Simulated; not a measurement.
# CrCuO2: the cost of one run

Method: DFT, PAW plane waves, pbe.

## 1. The structure to begin with

Symmetry: R-3m, No. 166, trigonal system. Conventional cell: a = 2.973 Å, b = 2.973 Å, c = 17.100 Å, α = 90.00°, β = 90.00°, γ = 120.00°. Around Cr (site symmetry -3m) lie 6 O at 1.99 Å. Cu (site symmetry -3m) is surrounded by 2 O at 1.85 Å. O (site symmetry 3m) is surrounded by 1 Cu at 1.85 Å and 3 Cr at 1.99 Å.

Coordinates:

```xyz
8
Lattice="1.4867 0.8583 5.7000 -1.4867 0.8583 5.7000 0.0000 -3.4334 11.4000" Properties=species:S:1:pos:R:3 pbc="T T T"
Cr    0.0000    0.0000    8.5500
Cu    0.0000    0.0000    0.0000
O     0.0000    0.0000    1.8454
O     0.0000    0.0000   15.2546
Cr    0.0000   -1.7167   14.2500
Cu    0.0000   -1.7167    5.7000
O     0.0000   -1.7167    7.5454
O     0.0000   -1.7167   20.9546
```

## 2. A run

input.yaml

```yaml
crystal:
  lattice:
    - [1.4867, 0.85834665, 5.7]
    - [-1.4867, 0.85834665, 5.7]
    - [0.0, -3.43338658, 11.4]
  atoms:
    - { symbol: Cr, position: [0.5, 0.5, 0.25], spin: 3.0 }
    - { symbol: Cu, position: [0.0, 0.0, 0.0] }
    - { symbol: O, position: [0.10792, 0.10792, 0.05396] }
    - { symbol: O, position: [0.89208, 0.89208, 0.44604] }
    - { symbol: Cr, position: [0.5, 0.5, 0.75], spin: 3.0 }
    - { symbol: Cu, position: [0.0, 0.0, 0.5] }
    - { symbol: O, position: [0.10792, 0.10792, 0.55396] }
    - { symbol: O, position: [0.89208, 0.89208, 0.94604] }
  symmetry: { tolerance: 0.0003 }
hamiltonian:
  xc: pbe
  pseudopotentials: { kind: paw, paw: { folder: soft_1 } }
basis:
  ecutwfc: 420
magnetization:
  spin_polarized: true
scf:
  occupations: { method: fermi_dirac, width: 0.05 }
kpoints:
  mp_grid: { grid: [8, 8, 4], shift: [0, 0, 0] }
output:
  forces: true
  stress: true
  eigenvalues: true
  write_density: true
  write_potential: true
  elf: true
  volumetric_format: npy
```

On the command line:

```sh
$ dft run input.yaml --threads 2 --pin off --max-ram 5632MiB --backend cpu --events-out ev --progress --plain --runs-dir out
```

What time and memory should one allow on 2 threads of Arm Neoverse V2, shared host?

About 41 s, with a peak of 0.76 GiB.
